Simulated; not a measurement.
# How well defined is a computed U? GdTl₃ by linear response

```cif
data_structure
_symmetry_space_group_name_H-M 'Pm-3m'
_symmetry_Int_Tables_number 221
_cell_length_a 4.6900
_cell_length_b 4.6900
_cell_length_c 4.6900
_cell_angle_alpha 90.000
_cell_angle_beta 90.000
_cell_angle_gamma 90.000
_cell_volume 103.16
loop_
_atom_site_label
_atom_site_type_symbol
_atom_site_symmetry_multiplicity
_atom_site_Wyckoff_symbol
_atom_site_fract_x
_atom_site_fract_y
_atom_site_fract_z
_atom_site_occupancy
Gd1 Gd 1 a 0.00000 0.00000 0.00000 1
Tl1 Tl 3 c 0.00000 0.50000 0.50000 1
```

Plane waves and PAW, scalar-relativistic (no spin–orbit coupling), 6×6×6 k-mesh, space group Pm-3m; spin: collinear, parallel start. U acts on the Gd 4f shell and is computed by perturbation theory on the q mesh given, once.

What U results, and how much does the protocol matter?


| functional | mode | start | q mesh | projectors | cutoff (eV) | U (eV) | occupation in the last response cycle | gap with U | largest moment with U (μB) |
| --- | --- | --- | --- | --- | --- | --- | --- | --- | --- |
| PBE | one shot | U = 0 | 2×2×2 | all electron orthogonalised atomic | 420 | Gd 4f: 5.21 | 7.14 | zero (metallic on this mesh) | 7.17 |
| PBE | one shot | U = 0 | 2×2×2 | all electron atomic | 420 | Gd 4f: 4.77 | 7.16 | zero (metallic on this mesh) | 7.17 |

U is the difference of the inverse responses of the shell's occupation to a shift of its level, χ0⁻¹ − χ⁻¹. For the run that gives 4.77 eV: 1/(-0.3862) − 1/(-0.1359) = -2.59 + 7.36 = 4.77 eV. χ0 is the response at fixed potentials; the self-consistent χ is smaller in size, because the electrons' repulsion opposes the change. With all else alike, changing the projectors from all electron orthogonalised atomic to all electron atomic moves U by -0.44 eV. Of 5 runs of this kind 3 are left out: 2 didn't converge, 1 repeats the settings of a row above.

Caveats: filled bands differ between k-points; near a full or half-full shell U depends strongly on the state from which it is measured; only parallel moments were run, and the real order may differ; the cell was built on a prototype listed for this compound, which may not be its ambient form; the q mesh wasn't varied.

Time and hardware: of two timed runs behind this (inputs of 4 atoms), the shorter needed 61 s of wall time and the longer 63 s, on 4 threads of Arm Neoverse V1. Launch command: `dft run input.yaml --threads 4 --pin off --max-ram 6144MiB --backend cpu --events-out ev --progress --plain --runs-dir out`. The hosts were shared, and the program was a development build.
